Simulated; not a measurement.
All-electron DFT: Ti2In

System: generated Ti2In in the fluorite structure, strained and with atoms displaced.

Theory: DFT, PBE, all-electron full-potential LAPW, scalar-relativistic, point nucleus. 2×2×2 (half-step shift) k-points (coarse, not zone-converged), Fermi–Dirac occupations at kT = 0.15 eV. In metals such a mesh can move stress, forces and moments by their own size. On this fcc-type cell the shift lowers the mesh's symmetry. The run is spin-unpolarised. The cell's electron count is odd, so a run with spin could end lower. Labels count atoms in the order given.

```
CELL_PARAMETERS angstrom
-3.23459 0.17366 3.18633
-0.05789 3.39581 3.30211
-3.23841 3.28386 0.16984
ATOMIC_POSITIONS crystal
In 0.36785 0.68233 0.74285
Ti 0.64796 0.91605 0.01540
Ti 0.06757 0.44423 0.56807
```

```tsv
atom	Fx (eV/Å)	Fy (eV/Å)	Fz (eV/Å)
In1	-0.749	1.334	-0.562
Ti2	1.870	0.155	-0.625
Ti3	-1.121	-1.489	1.187
```

Stress xx yy zz yz xz xy in GPa, positive in compression: 5.41 5.54 5.02 -9.25 -5.17 5.69.

The all-electron E − TS, for this scheme is -206514.833 eV. The pressure is 5.32 GPa and the largest force is 2.209 eV/Å.
